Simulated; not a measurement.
# Two states of ZnPdF6

```xyz
8
Lattice="5.0484 0.0000 0.0000 -2.5319 5.0143 0.0000 0.0000 0.0000 15.5826" Properties=species:S:1:pos:R:3 pbc="T T T"
F     1.9840    3.4466    1.3313
F     1.7172    2.6389    4.0193
F    -0.8028    3.1225    2.8465
F     3.1413    0.3927    3.3328
F     3.6904    0.9628    0.5841
F     1.1987    0.5366    1.5780
Pd    2.4531    4.9839    0.1157
Zn    2.5766    1.7132    2.2567
```

Single point with r2SCAN, with U = 4.55 eV and J = 0.94 eV on Pd d (all-electron-ortho-atomic projectors). Cutoff 500 eV, PAW datasets, 4×4×1 Γ-centred k mesh, fermi-dirac filling (width 0.0119 eV).

State A: no moments (no spin polarisation). State B: F2 down, F3 down, F4 down, Pd7 up (collinear spin).

Task: Compare the two self-consistent states.

Result: State B is lower by 242.3 meV an atom at zero smearing; in free energy at this smearing B lies -241.3 meV an atom from A.

| state | free energy (meV/atom) | largest moment in a small sphere (μB) | net moment (μB/cell) | gap on mesh (eV) | pressure (GPa) | largest force (eV/Å) |
| --- | --- | --- | --- | --- | --- | --- |
| A | 241.3 | 0.00 | 0.00 | metal | 0.5 | 6.15 |
| B | 0.0 | 0.99 | 0.00 | 0.40 | 1.7 | 10.55 |

Origin: a slab in vacuum, so it need not be a known compound. Caveats: the exchange-correlation potential is rough where the density is thin; atoms or cell far from equilibrium; stress is the mean over slab and vacuum; the k mesh is coarse if the cell is a metal.

Of two timed runs behind this (inputs of 8 atoms), the shorter needed 3.9 min of wall time and the longer 5.1 min, on one thread (processor not recorded). The program was a development build.
